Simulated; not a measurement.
Method: DFT PBE, scalar-relativistic, plane waves, PAW. All cells share a 420 eV cutoff and Γ-centred k meshes spaced at most about 0.3 Å⁻¹ (about 0.25 or finer for metals, 2π included). No spin polarisation.

These are static total energies at zero pressure.

Problem. Order these relaxed structures of Tl2Zn by energy, lowest first, with the energy over the lowest of them.
A.

```
CELL_PARAMETERS angstrom
-2.47701 2.47701 3.46852
2.47701 -2.47701 3.46852
2.47701 2.47701 -3.46852
ATOMIC_POSITIONS crystal
Zn 0.00000 0.00000 0.00000
Tl 0.25000 0.75000 0.50000
Tl 0.75000 0.25000 0.50000
```

B.

```
CELL_PARAMETERS angstrom
3.44120 0.00000 0.00000
-1.72060 2.98017 0.00000
0.00000 0.00000 8.05515
ATOMIC_POSITIONS crystal
Zn 0.00000 0.00000 0.50000
Tl 0.66667 0.33333 0.20388
Tl 0.66667 0.33333 0.79612
```

Solution. A (0 meV/atom), B (21 meV/atom). Forms: A I4/mmm; B P-6m2. Counting all near atoms (those within 1.25 times the shortest distance at each site; a plus sign parts nearer from farther groups): A has Tl 4+6, Zn 8; B has Tl 10, Zn 6+6. Both come from invented guesses. The lowest form computed isn't among them: it has space group P-1 (No. 2), 26.7 Å³/atom and lies 64 meV/atom below the best shown. Even the lowest of the cells shown lies +0.13 eV/atom against the elements.

For metals, differences of a few meV/atom aren't resolved. These runs have no spin–orbit coupling, which can matter for Tl. Cells relaxed within their symmetry can be saddle points. Some types were kept out of the candidates beforehand, so the set may lack a known form.
